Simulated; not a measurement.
**Vibrational response of Sr3SnO**

Level of theory: DFT PBE, scalar-relativistic, plane waves, PAW. Cutoff 420 eV, 8×8×8 k-points (Γ-centred), Fermi-Dirac smearing of 0.15 eV. No spin polarisation. Phonons by linear response, acoustic sum rule imposed.

Relaxed structure:
```xyz
5
Lattice="5.1738 0.0000 0.0000 0.0000 5.1738 0.0000 0.0000 0.0000 5.1738" Properties=species:S:1:pos:R:3 pbc="T T T"
Sr    0.0000    2.5869    0.0000
Sr    0.0000    0.0000    2.5869
Sr    2.5869    0.0000    0.0000
Sn    2.5869    2.5869    2.5869
O     0.0000    0.0000    0.0000
```

The cell has the antiperovskite type, in a space group that the Crystallography Open Database lists for this formula; it was reached from a generator's guess. In a metal, frequencies depend on the k mesh and the smearing, soft modes most. Spin–orbit coupling is left out, which matters for heavy elements. A semilocal functional can close a gap that the real compound has.

Task: Is this structure stable against zone-centre distortions?

Result: Yes, at Γ: no optical mode is imaginary. Strains and other wave vectors aren't tested by this run.

Task: List the optical modes at Γ (i marks imaginary ones).

Result:
```csv
frequency (THz),degeneracy
2.52,3
2.55,3
4.60,3
6.94,3
```

Timing: the PBE phonon run behind this took 2.3 min of wall time on one thread of Intel Xeon 6975P-C (Granite Rapids), with a peak memory of 1.7 GiB. Launch command: `dft run input.yaml --threads 1 --pin off --max-ram 2560MiB --backend cpu --events-out ev --progress --plain --runs-dir out`. The host was shared, so the time is rough. The program was a development build.
